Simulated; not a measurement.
# Dielectric response of ZnO (10-10) films, part 3 of 7

How well do thin wurtzite ZnO (10-10) films screen a perpendicular field?

Plane-wave DFT, PBE, built-in PAW (the session's first sound run).

So far. Step 8 (Field on, atoms free, 12 atoms, field -0.05 V/Å): The dipole is -0.0383 e·Å, and the gap on the mesh 1.011 eV.

### 9. Response with the atoms relaxed, 12 atoms, units 3

This step: plane-wave DFT, PBE, built-in PAW; response to a field along the normal, atoms relaxed.

The two relaxed runs give the static response.

Numbers from this step:

```yaml
equivalent_conductor_thickness_p_eps_0ae: 8.176 Å
```

Local field over the applied field, running mean. From the potentials at -0.05 and 0.05 V/Å; running mean over 2.815 Å, taken twice. The local field over applied field by z:

| z (Å) | local field over applied field |
| --- | --- |
| 4.0 | 0.999 |
| 4.5 | 0.998 |
| 5.0 | 0.992 |
| 5.5 | 0.975 |
| 6.0 | 0.944 |
| 6.5 | 0.900 |
| 7.0 | 0.796 |
| 7.5 | 0.648 |
| 8.0 | 0.499 |
| 8.5 | 0.364 |
| 9.0 | 0.222 |
| 9.5 | 0.110 |
| 10.0 | 0.0831 |
| 10.5 | 0.0827 |
| 11.0 | 0.0782 |
| 11.5 | 0.0832 |
| 12.0 | 0.110 |
| 12.5 | 0.112 |
| 13.0 | 0.0863 |
| 13.5 | 0.0774 |
| 14.0 | 0.0821 |
| 14.5 | 0.0837 |
| 15.0 | 0.100 |
| 15.5 | 0.204 |
| 16.0 | 0.346 |
| 16.5 | 0.480 |
| 17.0 | 0.628 |
| 17.5 | 0.777 |
| 18.0 | 0.890 |
| 18.5 | 0.939 |
| 19.0 | 0.971 |
| 19.5 | 0.991 |
| 20.0 | 0.997 |
| 20.5 | 0.999 |

The induced dipole is that of a conductor 8.18 Å thick.

### 10. Relaxing the film, 16 atoms, units 4

This step: plane-wave DFT, PBE, built-in PAW.

System of this step: ZnO (10-10), 4 units. The cell holds 16 atoms: 8 Zn and 8 O. Cell: a = 3.250 Å, b = 5.210 Å, c = 27.382 Å, α = 90.0°, β = 90.0°, γ = 90.0°. It derives from ZnO (wurtzite ZnO). Vacuum lies along c.

The next thickness, treated alike, so that differences show the interior and the faces cancel.

Contents of input.yaml:

```yaml
crystal:
  lattice:
    - [3.25, 0.0, 0.0]
    - [0.0, 5.21, 0.0]
    - [0.0, 0.0, 27.3819418743]
  atoms:
    - { symbol: Zn, position: [0.0, 0.0, 0.3286837742] }
    - { symbol: O, position: [0.0, 0.382, 0.3286837742] }
    - { symbol: Zn, position: [0.5, 0.5, 0.3629470194] }
    - { symbol: O, position: [0.5, 0.882, 0.3629470194] }
    - { symbol: Zn, position: [0.5, 0.0, 0.4314735097] }
    - { symbol: O, position: [0.5, 0.382, 0.4314735097] }
    - { symbol: Zn, position: [0.0, 0.5, 0.4657367548] }
    - { symbol: O, position: [0.0, 0.882, 0.4657367548] }
    - { symbol: Zn, position: [0.0, 0.0, 0.5342632452] }
    - { symbol: O, position: [0.0, 0.382, 0.5342632452] }
    - { symbol: Zn, position: [0.5, 0.5, 0.5685264903] }
    - { symbol: O, position: [0.5, 0.882, 0.5685264903] }
    - { symbol: Zn, position: [0.5, 0.0, 0.6370529806] }
    - { symbol: O, position: [0.5, 0.382, 0.6370529806] }
    - { symbol: Zn, position: [0.0, 0.5, 0.6713162258] }
    - { symbol: O, position: [0.0, 0.882, 0.6713162258] }
kpoints:
  mp_grid: { grid: [8, 6, 1] }
hamiltonian:
  xc: pbe
scf:
  occupations: { method: fixed }
  convergence: { dr2_threshold: 1.0e-09 }
efield:
  axis: 3
  dipole_correction: true
  ramp_position: 0.97
  ramp_width: 0.06
relax:
  f_tol: 0.003
  max_steps: 100
output:
  write_potential: true
  write_density: true
  volumetric_format: npy
```

Run with:

```bash
$ dft run input.yaml --threads 16 --pin off --max-ram 32768MiB --backend cpu --events-out ev --progress --plain --runs-dir out
```

Numbers of over 12 decimals in the logs are rounded to 6 here.

Log:

```text
[...]
Crystal: 16 atoms, lattice volume = 463.645 Å³
Basis set: ecut = 420 eV, 9109 PW (Γ), exchange–correlation on 48×72×384 points (8 copies of the dense FFT grid, shifted against one another)
Bands: 88, of which v1, the nominal top of the filled ones, is band 72 counted from 1 (71 counted from 0)
Symmetry: 2 space group operations
[...]
- { symbol: Zn, position: [0.0, -0.00869697, 0.536654] }
    - { symbol: O, position: [0.0, 0.375199, 0.533477] }
    - { symbol: Zn, position: [0.5, 0.496760, 0.567338] }
    - { symbol: O, position: [0.5, 0.877099, 0.571693] }
    - { symbol: Zn, position: [0.5, -0.00455339, 0.644522] }
    - { symbol: O, position: [0.5, 0.376167, 0.638611] }
    - { symbol: Zn, position: [0.0, 0.533007, 0.662647] }
    - { symbol: O, position: [0.0, 0.883018, 0.676011] }
[key lines of the parts left out:]
SCF converged after 7 iterations
Free energy (F): -31092.845091 eV
Fermi energy:    -0.367009 eV
Dipole field:    D = -0.000000 V/Å  (p = -0.000000 e·Å, saw-weighted, corrected)
Work function:   Φ+ = 5.7873 eV   Φ− = 5.7873 eV
```

Wall time 52 s (16 threads of Arm Neoverse V1, shared host); peak memory 3.3 GiB.

Step by step:

| step | energy less that of the first step (eV) | largest force component (eV/Å) |
| --- | --- | --- |
| 1 | 0.0000 | 1.3637 |
| 2 | -0.3848 | 0.8731 |
| 3 | -0.6004 | 0.4604 |
| 4 | -0.5890 | 0.4184 |
| 5 | -0.6347 | 0.0658 |
| 6 | -0.6361 | 0.0184 |
| 7 | -0.6361 | 0.0029 |

Relaxation step 4 was tried and not accepted.

The run keeps the 2 symmetry operations that it works with, so distortions that break them were not tested.

The atoms that moved most (Å):

| atom | dx | dy | dz | length |
| --- | --- | --- | --- | --- |
| Zn15 | 0.000 | 0.172 | -0.237 | 0.293 |
| Zn1 | 0.000 | 0.172 | 0.237 | 0.293 |
| Zn3 | 0.000 | -0.024 | -0.205 | 0.206 |
| Zn13 | 0.000 | -0.024 | 0.205 | 0.206 |
| O2 | 0.000 | 0.005 | -0.129 | 0.129 |
| O16 | 0.000 | 0.005 | 0.129 | 0.129 |
| O12 | 0.000 | -0.026 | 0.087 | 0.090 |
| O6 | 0.000 | -0.026 | -0.087 | 0.090 |

The relaxation took 7 steps and lowered the energy by 0.64 eV; the largest force on the free atoms ends at 0.0029 eV/Å.

The gap is 0.90 eV, with the valence edge 5.79 eV and the conduction edge 4.89 eV under the upper vacuum level.

### 11. Single point on the relaxed film, 16 atoms, units 4

The next thickness, treated alike, so that differences show the interior and the faces cancel.

Contents of input.yaml:

```yaml
crystal:
  lattice:
    - [3.25, 0.0, 0.0]
    - [0.0, 5.21, 0.0]
    - [0.0, 0.0, 27.3819418743]
  atoms:
    - { symbol: Zn, position: [0.0, 0.0330071328, 0.3373531898] }
    - { symbol: O, position: [0.0, 0.3830177884, 0.3239891824] }
    - { symbol: Zn, position: [0.5, 0.495446614, 0.3554784299] }
    - { symbol: O, position: [0.5, 0.8761671659, 0.3613888614] }
    - { symbol: Zn, position: [0.5, -0.0032398683, 0.43266169] }
    - { symbol: O, position: [0.5, 0.3770990098, 0.4283073501] }
    - { symbol: Zn, position: [0.0, 0.4913030291, 0.4633456734] }
    - { symbol: O, position: [0.0, 0.8751991285, 0.4665233772] }
    - { symbol: Zn, position: [0.0, -0.0086969712, 0.536654327] }
    - { symbol: O, position: [0.0, 0.3751991283, 0.5334766233] }
    - { symbol: Zn, position: [0.5, 0.4967601321, 0.5673383103] }
    - { symbol: O, position: [0.5, 0.8770990103, 0.5716926504] }
    - { symbol: Zn, position: [0.5, -0.0045533859, 0.6445215698] }
    - { symbol: O, position: [0.5, 0.3761671657, 0.6386111387] }
    - { symbol: Zn, position: [0.0, 0.5330071332, 0.6626468097] }
    - { symbol: O, position: [0.0, 0.8830177872, 0.6760108167] }
kpoints:
  mp_grid: { grid: [8, 6, 1] }
hamiltonian:
  xc: pbe
scf:
  occupations: { method: fixed }
  convergence: { dr2_threshold: 1.0e-09 }
efield:
  axis: 3
  dipole_correction: true
  ramp_position: 0.97
  ramp_width: 0.06
output:
  eigenvalues: true
  write_potential: true
  write_density: true
  volumetric_format: npy
  elf: true
```

Log:

```text
[...]
Crystal: 16 atoms, lattice volume = 463.645 Å³
Basis set: ecut = 420 eV, 9109 PW (Γ)
Bands: 88, of which v1, the nominal top of the filled ones, is band 72 counted from 1 (71 counted from 0)
Symmetry: 2 space group operations
k-points: 20 of 48 (time reversal used)
[...]
k-point 1: bands = [... 68 lower, -0.8019, -0.7644, -0.4812, -0.4315, 1.0192, 1.6856, 2.6793, 3.7239, ... 12 higher]
  k-point 2: bands = [... 68 lower, -0.7997, -0.7683, -0.6415, -0.5907, 1.9266, 2.3909, 3.1325, 3.8138, ... 12 higher]
  k-point 19: bands = [... 68 lower, -1.8329, -1.8329, -1.3984, -1.3984, 4.7058, 4.7058, 5.2817, 5.2817, ... 12 higher]
[key lines of the parts left out:]
SCF converged after 11 iterations
Free energy (F): -31092.845610 eV
Fermi energy:    -0.366894 eV
Dipole field:    D = 0.000000 V/Å  (p = 0.000000 e·Å, saw-weighted, corrected)
Work function:   Φ+ = 5.7871 eV   Φ− = 5.7871 eV
```

Wall time 12 s (16 threads); peak memory 3.3 GiB.

The gap is 0.90 eV, with the valence edge 5.79 eV and the conduction edge 4.89 eV under the upper vacuum level.

### 12. Atoms held, 16 atoms, units 4, field 0.05 V/Å

Edit input.yaml of step 11 so:

```diff
@@ -28,3 +28,3 @@
   occupations: { method: fixed }
-  convergence: { dr2_threshold: 1.0e-09 }
+  convergence: { dr2_threshold: 1.0e-10 }
 efield:
@@ -34,4 +34,4 @@
   ramp_width: 0.06
+  amplitude: 0.05
 output:
-  eigenvalues: true
   write_potential: true
@@ -39,2 +39 @@
   volumetric_format: npy
-  elf: true
```

Log:

```text
[...]
Crystal: 16 atoms, lattice volume = 463.645 Å³
Basis set: ecut = 420 eV, 9109 PW (Γ)
Bands: 88, of which v1, the nominal top of the filled ones, is band 72 counted from 1 (71 counted from 0)
Symmetry: 2 space group operations
k-points: 20 of 48 (time reversal used)
[...]
k-point 0: bands = [... 68 lower, -0.7706, -0.6863, -0.4345, -0.3445, 0.5289, 1.3847, 2.5192, 3.6801, ... 12 higher]
  k-point 1: bands = [... 68 lower, -0.8065, -0.7513, -0.5020, -0.4102, 1.0176, 1.6860, 2.6790, 3.7233, ... 12 higher]
  k-point 2: bands = [... 68 lower, -0.8213, -0.7458, -0.6621, -0.5698, 1.9241, 2.3916, 3.1323, 3.8133, ... 12 higher]
  k-point 19: bands = [... 68 lower, -1.8521, -1.8106, -1.4443, -1.3527, 4.6658, 4.7442, 5.2680, 5.2930, ... 12 higher]
[key lines of the parts left out:]
SCF converged after 16 iterations
Free energy (F): -31092.846697 eV
Fermi energy:    -0.344490 eV
Dipole field:    D = 0.016969 V/Å  (p = 0.043479 e·Å, saw-weighted, corrected)
```

Wall time 14 s (16 threads); peak memory 3.3 GiB.

The dipole is 0.0435 e·Å, and the gap on the mesh 0.873 eV.

### 13. Atoms held, 16 atoms, units 4, field -0.05 V/Å

Edit input.yaml of step 12 so:

```diff
@@ -34,3 +34,3 @@
   ramp_width: 0.06
-  amplitude: 0.05
+  amplitude: -0.05
 output:
```

Log:

```text
[...]
Crystal: 16 atoms, lattice volume = 463.645 Å³
Basis set: ecut = 420 eV, 9109 PW (Γ)
Bands: 88, of which v1, the nominal top of the filled ones, is band 72 counted from 1 (71 counted from 0)
Symmetry: 2 space group operations
k-points: 20 of 48 (time reversal used)
[...]
k-point 0: bands = [... 68 lower, -0.7706, -0.6863, -0.4345, -0.3445, 0.5289, 1.3847, 2.5192, 3.6801, ... 12 higher]
  k-point 1: bands = [... 68 lower, -0.8065, -0.7513, -0.5020, -0.4102, 1.0176, 1.6860, 2.6790, 3.7233, ... 12 higher]
  k-point 2: bands = [... 68 lower, -0.8213, -0.7458, -0.6621, -0.5698, 1.9241, 2.3916, 3.1323, 3.8133, ... 12 higher]
  k-point 19: bands = [... 68 lower, -1.8521, -1.8106, -1.4443, -1.3527, 4.6658, 4.7442, 5.2680, 5.2930, ... 12 higher]
[key lines of the parts left out:]
SCF converged after 16 iterations
Free energy (F): -31092.846697 eV
Fermi energy:    -0.344490 eV
Dipole field:    D = -0.016969 V/Å  (p = -0.043479 e·Å, saw-weighted, corrected)
```

Elapsed: 14 s, on 16 threads; peak memory 3.3 GiB.

The dipole is -0.0435 e·Å, and the gap on the mesh 0.873 eV.

### 14. Response with the atoms held, 16 atoms, units 4

This step: plane-wave DFT, PBE, built-in PAW; response to a field along the normal, atoms held.

Local field over the applied field, running mean. From the potentials at -0.05 and 0.05 V/Å; running mean over 2.815 Å, taken twice. Table of local field over applied field by z:

| z (Å) | local field over applied field |
| --- | --- |
| 4.0 | 0.999 |
| 4.5 | 0.997 |
| 5.0 | 0.991 |
| 5.5 | 0.977 |
| 6.0 | 0.946 |
| 6.5 | 0.891 |
| 7.0 | 0.808 |
| 7.5 | 0.702 |
| 8.0 | 0.582 |
| 8.5 | 0.463 |
| 9.0 | 0.359 |
| 9.5 | 0.281 |
| 10.0 | 0.232 |
| 10.5 | 0.207 |
| 11.0 | 0.197 |
| 11.5 | 0.195 |
| 12.0 | 0.196 |
| 12.5 | 0.197 |
| 13.0 | 0.196 |
| 13.5 | 0.196 |
| 14.0 | 0.196 |
| 14.5 | 0.196 |
| 15.0 | 0.196 |
| 15.5 | 0.196 |
| 16.0 | 0.195 |
| 16.5 | 0.198 |
| 17.0 | 0.211 |
| 17.5 | 0.241 |
| 18.0 | 0.297 |
| 18.5 | 0.381 |
| 19.0 | 0.490 |
| 19.5 | 0.611 |
| 20.0 | 0.729 |
| 20.5 | 0.830 |
| 21.0 | 0.906 |
| 21.5 | 0.955 |
| 22.0 | 0.982 |
| 22.5 | 0.993 |
| 23.0 | 0.998 |

The induced dipole is that of a conductor 9.29 Å thick.

### 15. Relaxation, 20 atoms, units 5

This step: plane-wave DFT, PBE, built-in PAW.

System of this step: ZnO (10-10), 5 units. The cell holds 20 atoms: 10 Zn and 10 O. Cell: a = 3.250 Å, b = 5.210 Å, c = 30.197 Å, α = 90.0°, β = 90.0°, γ = 90.0°. It derives from ZnO (wurtzite ZnO). Vacuum lies along c.

The next thickness, treated alike, so that differences show the interior and the faces cancel.

Contents of input.yaml:

```yaml
crystal:
  lattice:
    - [3.25, 0.0, 0.0]
    - [0.0, 5.21, 0.0]
    - [0.0, 0.0, 30.1965244366]
  atoms:
    - { symbol: Zn, position: [0.0, 0.0, 0.2980475458] }
    - { symbol: O, position: [0.0, 0.382, 0.2980475458] }
    - { symbol: Zn, position: [0.5, 0.5, 0.3291171541] }
    - { symbol: O, position: [0.5, 0.882, 0.3291171541] }
    - { symbol: Zn, position: [0.5, 0.0, 0.3912563708] }
    - { symbol: O, position: [0.5, 0.382, 0.3912563708] }
    - { symbol: Zn, position: [0.0, 0.5, 0.4223259792] }
    - { symbol: O, position: [0.0, 0.882, 0.4223259792] }
    - { symbol: Zn, position: [0.0, 0.0, 0.4844651958] }
    - { symbol: O, position: [0.0, 0.382, 0.4844651958] }
    - { symbol: Zn, position: [0.5, 0.5, 0.5155348042] }
    - { symbol: O, position: [0.5, 0.882, 0.5155348042] }
    - { symbol: Zn, position: [0.5, 0.0, 0.5776740208] }
    - { symbol: O, position: [0.5, 0.382, 0.5776740208] }
    - { symbol: Zn, position: [0.0, 0.5, 0.6087436292] }
    - { symbol: O, position: [0.0, 0.882, 0.6087436292] }
    - { symbol: Zn, position: [0.0, 0.0, 0.6708828459] }
    - { symbol: O, position: [0.0, 0.382, 0.6708828459] }
    - { symbol: Zn, position: [0.5, 0.5, 0.7019524542] }
    - { symbol: O, position: [0.5, 0.882, 0.7019524542] }
kpoints:
  mp_grid: { grid: [8, 6, 1] }
hamiltonian:
  xc: pbe
scf:
  occupations: { method: fixed }
  convergence: { dr2_threshold: 1.0e-09 }
efield:
  axis: 3
  dipole_correction: true
  ramp_position: 0.97
  ramp_width: 0.06
relax:
  f_tol: 0.003
  max_steps: 100
output:
  write_potential: true
  write_density: true
  volumetric_format: npy
```

Log:

```text
[...]
Crystal: 20 atoms, lattice volume = 511.303 Å³
Basis set: ecut = 420 eV, 10067 PW (Γ), exchange–correlation on 48×72×432 points (8 copies of the dense FFT grid, shifted against one another)
Bands: 110, of which v1, the nominal top of the filled ones, is band 90 counted from 1 (89 counted from 0)
Symmetry: 2 space group operations
[...]
- { symbol: Zn, position: [2.6707739157162427e-19, 0.498448, 0.609003] }
    - { symbol: O, position: [3.852375816762805e-18, 0.878771, 0.612478] }
    - { symbol: Zn, position: [7.824606421969344e-18, -0.00350575, 0.678468] }
    - { symbol: O, position: [2.70132567464691e-18, 0.377520, 0.673502] }
    - { symbol: Zn, position: [0.500000, 0.534245, 0.695332] }
    - { symbol: O, position: [0.500000, 0.884582, 0.707146] }
[key lines of the parts left out:]
SCF converged after 7 iterations
Free energy (F): -38866.524364 eV
Fermi energy:    0.354302 eV
Dipole field:    D = 0.000000 V/Å  (p = 0.000000 e·Å, saw-weighted, corrected)
Work function:   Φ+ = 5.7886 eV   Φ− = 5.7886 eV
```

Wall time 94 s (16 threads); peak memory 4.4 GiB.

Relaxation path:

| step | energy less that of the first step (eV) | largest force component (eV/Å) |
| --- | --- | --- |
| 1 | 0.0000 | 1.3669 |
| 2 | -0.3960 | 0.8750 |
| 3 | -0.6144 | 0.4531 |
| 4 | -0.5972 | 0.4401 |
| 5 | -0.6465 | 0.0533 |
| 6 | -0.6475 | 0.0122 |
| 7 | -0.6475 | 0.0096 |
| 8 | -0.6475 | 0.0005 |

Relaxation step 4 was tried and not accepted.

The run keeps the 2 symmetry operations that it works with, so distortions that break them were not tested.

The atoms that moved most (Å):

| atom | dx | dy | dz | length |
| --- | --- | --- | --- | --- |
| Zn1 | 0.000 | 0.178 | 0.200 | 0.268 |
| Zn19 | 0.000 | 0.178 | -0.200 | 0.268 |
| Zn3 | 0.000 | -0.018 | -0.229 | 0.230 |
| Zn17 | 0.000 | -0.018 | 0.229 | 0.230 |
| O2 | 0.000 | 0.013 | -0.157 | 0.157 |
| O20 | 0.000 | 0.013 | 0.157 | 0.157 |
| O16 | 0.000 | -0.017 | 0.113 | 0.114 |
| O6 | 0.000 | -0.017 | -0.113 | 0.114 |

The relaxation took 8 steps and lowered the energy by 0.65 eV; the largest force on the free atoms ends at 5.4e-4 eV/Å.

The gap is 0.83 eV, with the valence edge 5.79 eV and the conduction edge 4.96 eV under the upper vacuum level.

### 16. Single point on the relaxed film, 20 atoms, units 5

The next thickness, treated alike, so that differences show the interior and the faces cancel.

Contents of input.yaml:

```yaml
crystal:
  lattice:
    - [3.25, 0.0, 0.0]
    - [0.0, 5.21, 0.0]
    - [0.0, 0.0, 30.1965244366]
  atoms:
    - { symbol: Zn, position: [0.0, 0.0342450076, 0.3046678851] }
    - { symbol: O, position: [0.0, 0.3845820193, 0.2928536287] }
    - { symbol: Zn, position: [0.5, 0.4964942536, 0.3215317503] }
    - { symbol: O, position: [0.5, 0.8775199474, 0.3264984096] }
    - { symbol: Zn, position: [0.5, -0.0015524759, 0.3909974583] }
    - { symbol: O, position: [0.5, 0.3787712484, 0.3875217646] }
    - { symbol: Zn, position: [0.0, 0.4918884969, 0.4196142652] }
    - { symbol: O, position: [0.0, 0.8765033611, 0.4217518487] }
    - { symbol: Zn, position: [0.0, -0.0058394714, 0.4848488267] }
    - { symbol: O, position: [0.0, 0.3773876257, 0.4830720957] }
    - { symbol: Zn, position: [0.5, 0.4941605288, 0.5151511739] }
    - { symbol: O, position: [0.5, 0.8773876255, 0.5169279048] }
    - { symbol: Zn, position: [0.5, -0.0081115044, 0.5803857353] }
    - { symbol: O, position: [0.5, 0.3765033595, 0.5782481514] }
    - { symbol: Zn, position: [0.0, 0.4984475222, 0.6090025419] }
    - { symbol: O, position: [0.0, 0.878771246, 0.6124782355] }
    - { symbol: Zn, position: [0.0, -0.0035057499, 0.6784682492] }
    - { symbol: O, position: [0.0, 0.3775199435, 0.6735015903] }
    - { symbol: Zn, position: [0.5, 0.5342450021, 0.695332115] }
    - { symbol: O, position: [0.5, 0.884582014, 0.7071463699] }
kpoints:
  mp_grid: { grid: [8, 6, 1] }
hamiltonian:
  xc: pbe
scf:
  occupations: { method: fixed }
  convergence: { dr2_threshold: 1.0e-09 }
efield:
  axis: 3
  dipole_correction: true
  ramp_position: 0.97
  ramp_width: 0.06
output:
  eigenvalues: true
  write_potential: true
  write_density: true
  volumetric_format: npy
```

Log:

```text
[...]
Crystal: 20 atoms, lattice volume = 511.303 Å³
Basis set: ecut = 420 eV, 10067 PW (Γ)
Bands: 110, of which v1, the nominal top of the filled ones, is band 90 counted from 1 (89 counted from 0)
Symmetry: 2 space group operations
k-points: 20 of 48 (time reversal used)
[...]
k-point 1: bands = [... 86 lower, -0.0418, -0.0330, 0.2706, 0.2902, 1.6963, 2.2089, 2.9822, 3.8564, ... 16 higher]
  k-point 2: bands = [... 86 lower, -0.0419, -0.0367, 0.1124, 0.1352, 2.6233, 2.9777, 3.5520, 4.1907, ... 16 higher]
  k-point 19: bands = [... 86 lower, -1.0915, -1.0915, -0.6604, -0.6604, 5.4230, 5.4230, 5.9511, 5.9511, ... 16 higher]
[key lines of the parts left out:]
SCF converged after 11 iterations
Free energy (F): -38866.525095 eV
Fermi energy:    0.354399 eV
Dipole field:    D = -0.000000 V/Å  (p = -0.000000 e·Å, saw-weighted, corrected)
Work function:   Φ+ = 5.7884 eV   Φ− = 5.7884 eV
```

Elapsed: 19 s, on 16 threads; peak memory 4.3 GiB.

The gap is 0.83 eV, with the valence edge 5.79 eV and the conduction edge 4.96 eV under the upper vacuum level.

### 17. Single point, 20 atoms, units 5, field 0.05 V/Å

Edit input.yaml of step 16 so:

```diff
@@ -32,3 +32,3 @@
   occupations: { method: fixed }
-  convergence: { dr2_threshold: 1.0e-09 }
+  convergence: { dr2_threshold: 1.0e-10 }
 efield:
@@ -38,4 +38,4 @@
   ramp_width: 0.06
+  amplitude: 0.05
 output:
-  eigenvalues: true
   write_potential: true
```

Log:

```text
[...]
Crystal: 20 atoms, lattice volume = 511.303 Å³
Basis set: ecut = 420 eV, 10067 PW (Γ)
Bands: 110, of which v1, the nominal top of the filled ones, is band 90 counted from 1 (89 counted from 0)
Symmetry: 2 space group operations
k-points: 20 of 48 (time reversal used)
[...]
k-point 0: bands = [... 86 lower, -0.0077, 0.0622, 0.2932, 0.3991, 1.1793, 1.8651, 2.7688, 3.7450, ... 16 higher]
  k-point 1: bands = [... 86 lower, -0.0569, -0.0021, 0.2279, 0.3336, 1.6934, 2.2097, 2.9822, 3.8560, ... 16 higher]
  k-point 2: bands = [... 86 lower, -0.0850, 0.0080, 0.0714, 0.1769, 2.6188, 2.9793, 3.5522, 4.1904, ... 16 higher]
  k-point 19: bands = [... 86 lower, -1.0959, -1.0571, -0.7202, -0.6008, 5.3698, 5.4743, 5.9389, 5.9513, ... 16 higher]
[key lines of the parts left out:]
SCF converged after 16 iterations
Free energy (F): -38866.526454 eV
Fermi energy:    0.399146 eV
Dipole field:    D = 0.019235 V/Å  (p = 0.054350 e·Å, saw-weighted, corrected)
```

It took 22 s on 16 threads; peak memory 4.3 GiB; 5.8 min of CPU time.

The dipole is 0.0543 e·Å, and the gap on the mesh 0.780 eV.

(Continued in part 4 of 7.)

[Logs are printed without paths, hosts, clocks, repeated set-up lines and the standing remarks that a program may print on its own settings, such as how far it seeks lower states.]

[Hosts, paths, dates, database ids (printed as entryN), source tags and the programs' standing remarks are cut or masked in the printed files.]

[Maps of the electrostatic potential energy from the program leave out the sawtooth potential of an applied field or a dipole correction, so their vacuum need not be flat; planar profiles and work functions include it.]
